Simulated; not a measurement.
## Hf2SeS3: competing structures

Computed with DFT PBE, scalar-relativistic, plane waves, PAW. All cells share a 420 eV cutoff and Γ-centred k meshes spaced at most about 0.3 Å⁻¹ (about 0.25 or finer for metals, 2π included). No spin polarisation.

Formation energies are uncorrected and refer to the elements' standard structures at the same level.

These are static total energies at zero pressure. Only the structures computed here compete, so a lower one can exist. Spin–orbit coupling, which can matter for Hf, is left out. Kohn–Sham gaps at this level usually fall short of measured ones. The zero gap of P-3m1, P6/mmm at 32.8 Å³/atom may come from the functional, which often closes small gaps. The reference forms of S and Se are held partly by dispersion forces, which this level lacks.

Invented guesses were relaxed alike, and ends that match in structure were merged. ΔE counts from the first row. Coordination counts S or Se atoms around Hf (for each partner element, those within 1.25 times its shortest distance or 1.15 times the sum of covalent radii, where it is the nearest in units of that sum or under 1.3; a plus sign parts groups by distance over the sum of covalent radii). The ends were matched against large subsets of the Crystallography Open Database and the Materials Project, so a missing match doesn't prove that a structure is unreported.

```
#           reached from  type and space group  atoms  Å³/atom  coordination  ΔE (meV/atom)  gap on mesh (eV)  in databases
1   CsLi2I3 type (P-4m2)       P-4m2 (No. 115)      6     24.0        Hf 2+4              0              0.28      no match
2  ZrCo3B2 type (P6/mmm)      P6/mmm (No. 191)      6     21.1        Hf 6+3            106              0.00      no match
3    Sr2H3I type (P-3m1)       P-3m1 (No. 164)      6     19.6         Hf 10            123              0.00      no match
4            random cell      P6/mmm (No. 191)      6     22.2          Hf 6            293              0.00      no match
5            random cell      P6/mmm (No. 191)      6     32.8          Hf 3            840              0.00      no match
6   Dy2Fe3Ni type (R-3m)        R-3m (No. 166)      6     20.6          Hf 9           1092              0.00      no match
```

The lowest: Space group P-4m2 (No. 115), tetragonal, a = 4.599 Å, c = 6.798 Å. Hf has 2 S at 2.33 Å, 2 S at 2.73 Å and 2 Se at 3.00 Å; Se is surrounded by 4 Hf at 3.00 Å, 2 S at 3.40 Å and 8 S at 3.61 Å; S on a site of symmetry 2mm is surrounded by 2 Hf at 2.33 Å, 1 S at 3.16 Å and 4 Se at 3.61 Å; S on a site of symmetry -4m2 is surrounded by 4 Hf at 2.73 Å and 2 Se at 3.40 Å. Its energy over the elements is −1.039 eV/atom. Whether it is stable depends on the other phases of the system, which aren't compared here. An observed structure of this formula, if there is one, may be missing.

```cif
data_structure
_symmetry_space_group_name_H-M 'P-4m2'
_symmetry_Int_Tables_number 115
_cell_length_a 4.5989
_cell_length_b 4.5989
_cell_length_c 6.7978
_cell_angle_alpha 90.000
_cell_angle_beta 90.000
_cell_angle_gamma 90.000
_cell_volume 143.77
loop_
_atom_site_label
_atom_site_type_symbol
_atom_site_symmetry_multiplicity
_atom_site_Wyckoff_symbol
_atom_site_fract_x
_atom_site_fract_y
_atom_site_fract_z
_atom_site_occupancy
Hf1 Hf 2 g 0.50000 0.00000 0.21680 1
Se1 Se 1 c 0.50000 0.50000 0.50000 1
S1 S 2 e 0.00000 0.00000 0.26773 1
S2 S 1 b 0.50000 0.50000 0.00000 1
```

The second: Space group P6/mmm (No. 191), hexagonal, a = 6.597 Å, c = 3.364 Å. Around Hf lie 6 S at 2.54 Å, 2 Hf at 3.36 Å, 3 Hf at 3.81 Å and 3 Se at 3.81 Å; Se is surrounded by 2 Se at 3.36 Å, 12 S at 3.70 Å and 6 Hf at 3.81 Å; S has 4 Hf at 2.54 Å, 6 S at 3.30–3.36 Å and 4 Se at 3.70 Å. Counting S or Se atoms around Hf, the first has Hf 2+4 and the second has Hf 6+3. Cells relaxed within their symmetry can be saddle points. Some types were kept out of the candidates beforehand, so the set may lack a known form.
